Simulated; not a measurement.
# MoSi2-type EuF2

Computed with an electronic-structure code (plane waves, PAW, 420 eV cutoff): PBE+U (U_eff = 6 eV on Eu 4f), scalar-relativistic, collinear spin, Γ-centred 10×10×10 mesh, 0.05 eV Gaussian smearing; PAW files: the program's generated set soft_2.

```yaml
crystal:
  lattice:
    - [-1.72272, 1.72272, 3.73587]
    - [1.72272, -1.72272, 3.73587]
    - [1.72272, 1.72272, -3.73587]
  atoms:
    - { symbol: Eu, position: [0.00000, 0.00000, 0.00000] }
    - { symbol: F, position: [0.34080, 0.34080, 0.00000] }
    - { symbol: F, position: [0.65920, 0.65920, 0.00000] }
```

This is a trial structure; measured cells of the compound in the Crystallography Open Database are in space group Fm-3m.

Magnetic state: ferromagnetic, site spin moments Eu 6.79 μB.

The run above is the reference. The same cell was run again with other input settings; several of them aren't fit for production, so the rows show the settings' effect and aren't properties of the material.

| keys changed | outcome | ΔE (meV/atom) | P (GPa) | gap on the mesh (eV) | cell moment (μB) | largest force component (eV/Å) | SCF iterations | rough core-seconds | new warnings |
| --- | --- | --- | --- | --- | --- | --- | --- | --- | --- |
| none (reference) | converged | 0.0 | 0.1 | 2.03 | 7.00 | 0.001 | – | – | – |
| scf.eigensolver.kind: "davidson" | converged | 0.0 | 0.1 | 2.02 | 7.00 | 0.001 | 11 | 40 | – |
| scf.occupations.width: 0.05 → 0.3; kpoints.mp_grid.grid: [10, 10, 10] → [5, 5, 5] | converged | 0.1 | 0.1 | 2.09 | 7.00 | 0.001 | 12 | 9 | – |
| hamiltonian.hubbard: {"sites": [{"species": "Eu", "l": "f", "u_eff": 6.0}]} → {"sites": [{"species": "Eu", "l": "f", "u_eff": 2.0}], "double_counting": "fll"}; kpoints.mp_grid.grid: [10, 10, 10] → [5, 5, 5] | converged | – | -0.7 | 0.24 | 7.00 | 0.008 | 13 | 9 | – |
| basis.ecutrho_ratio: 4 → 6 | converged | 0.0 | 0.1 | 2.03 | 7.00 | 0.001 | 11 | 40 | – |
| scf.eigensolver.kind: "davidson"; basis.precision: "f64"; scf.algorithm: "direct_min" | converged | 0.0 | 0.1 | 2.03 | 7.00 | 0.001 | 13 | 70 | – |

ΔE is the energy with the smearing extrapolated to zero. It is left out where the change alters the Hamiltonian or the spin treatment. The varied runs start from atomic densities (corrected by the program's trained start where that serves), with the default search for lower states unless a row changes it, while the reference went on from a saved state, so a magnet may end in another state whatever the setting.

What happens with these changes: scf.mixing.preconditioner: "resta"; hamiltonian.dispersion: "d3bj"?

outcome converged, P (GPa) -1.7, gap on the mesh (eV) 2.03, cell moment (μB) 7.00, largest force component (eV/Å) 0.007, SCF iterations 11, rough core-seconds 40.

What happens with these changes: basis.ecutwfc: 420 → "14.7 Ry"?

outcome converged, ΔE (meV/atom) 10604.9, P (GPa) 9.3, gap on the mesh (eV) 2.83, cell moment (μB) 7.00, largest force component (eV/Å) 0.432, SCF iterations 12, rough core-seconds 20, new warnings cutoff below recommended.

The pair part of a dispersion correction pulls inward (a three-body part mostly pushes out), and in metals and ionic crystals with large ions it often overbinds.

2 further runs (cut off, refused for memory, with changed atoms or starts, or in doubt) are left out.

Of the reference: Spin–orbit coupling, which matters for such heavy elements, is left out. The run wasn't fully tested for a lower electronic state. Site moments are of spin, integrated over atomic spheres.

Hardware for the timed runs behind this: 2 threads of Arm Neoverse V2. The hosts were shared, and the program was a development build.
